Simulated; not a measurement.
**5 guesses for InGa₃As₂ and where they end**

The calculation used DFT PBE, scalar-relativistic, plane waves, PAW. Settings: cutoff 420 eV, Γ-centred meshes spaced at most about 0.3 Å⁻¹, and about 0.25 Å⁻¹ or finer for metals (2π included), Gaussian smearing. No spin polarisation in the final relaxations.

Each guess was relaxed in cell and atoms at zero pressure, within the symmetry of its start. These are static total energies at zero pressure. Coordination counts As atoms around Ga and In (those within 1.25 times the shortest such distance or 1.15 times the sum of covalent radii, 1.27 where that leaves under three; the shortest distance is added where it exceeds 1.18 times the sum of covalent radii; a slash parts the counts of unlike sites).

| guess | made from | start group | V start (Å³/atom) | end group | V end (Å³/atom) | coordination at the end | gap on mesh (eV) | E over the lowest end (meV/atom) |
| --- | --- | --- | --- | --- | --- | --- | --- | --- |
| 1 | CeGa2Ni3 type | Cmmm | 19.5 | Cmmm | 22.2 | In 8 from 3.7 Å, Ga 4/4 from 2.9 Å | 0 | 29 |
| 2 | TmB2Ru3 type | P6/mmm | 21.0 | ? | ? | ? | ? | ? |
| 3 | random cell | P4/mmm | 25.1 | P4/mmm | 34.1 | In 2, Ga 4 from 2.9 Å/8 from 3.9 Å | 0 | 220 |
| 4 | Al3Ni2Pt type | P4/mmm | 20.2 | P4/mmm | 20.9 | In 2 from 3.7 Å, Ga 4/8 from 3.0 Å | 0 | 0 |
| 5 | Eu2Al3Ga type | R-3m | 22.2 | R-3m | 23.0 | In 6, Ga 2 from 3.0 Å | 0 | 142 |

Guess 2 as it starts:

```xyz
6
Lattice="6.4056 0.0000 0.0000 -3.2028 5.5474 0.0000 0.0000 0.0000 3.5424" Properties=species:S:1:pos:R:3 pbc="T T T"
In    0.0000    0.0000    0.0000
Ga    3.2028    0.0000    1.7712
Ga    1.6014    2.7737    1.7712
Ga   -1.6014    2.7737    1.7712
As    0.0000    3.6983    0.0000
As    3.2028    1.8491    0.0000
```

Problem. Predict the end of this guess and its energy over the lowest end.

Solution. It ends in space group P6/mmm (No. 191), with a = 6.491 Å, c = 3.874 Å, 23.6 Å³/atom and no gap. It lies 2 meV/atom over the lowest end, within the noise of guess 4 and below guess 1. Counting As atoms around Ga and In, this end has In 6 from 3.7 Å, Ga 4 and the lowest (guess 4) has In 2 from 3.7 Å, Ga 4/8 from 3.0 Å.

```yaml
crystal:
  lattice:
    - [6.49066, 0.00000, 0.00000]
    - [-3.24533, 5.62108, 0.00000]
    - [0.00000, 0.00000, 3.87359]
  atoms:
    - { symbol: In, position: [0.00000, 0.00000, 0.00000] }
    - { symbol: Ga, position: [0.50000, 0.00000, 0.50000] }
    - { symbol: Ga, position: [0.50000, 0.50000, 0.50000] }
    - { symbol: Ga, position: [0.00000, 0.50000, 0.50000] }
    - { symbol: As, position: [0.33333, 0.66667, 0.00000] }
    - { symbol: As, position: [0.66667, 0.33333, 0.00000] }
```

The zero of energy is the elements' standard structures at the same level; no fitted shifts are applied.

Problem. Is the lowest end bound against the elements?

Solution. No: its formation energy is +0.11 eV/atom. The separate elements lie lower, so it is unstable against them.

The k mesh leaves some 4 meV/atom of noise in the energy of each metallic cell. The reference form of As is held partly by dispersion forces, which this level lacks. Cells relaxed within their symmetry can be saddle points. A lower structure may well exist outside this small set. Some types were kept out of the candidates beforehand, so the set may lack a known form.

Run times: 5 of the runs behind this (PBE cell relaxation; inputs of 6 atoms) needed 4.8 to 64 min of wall time each (median 7.9 min), on one thread of Intel Xeon at 2.5 GHz (Skylake/Cascade Lake). Launch command: `dft run input.yaml --threads 1 --pin off --max-ram 2560MiB --backend cpu --events-out ev --progress --plain --runs-dir out`. The hosts were shared, so the times are rough. The program was a development build.
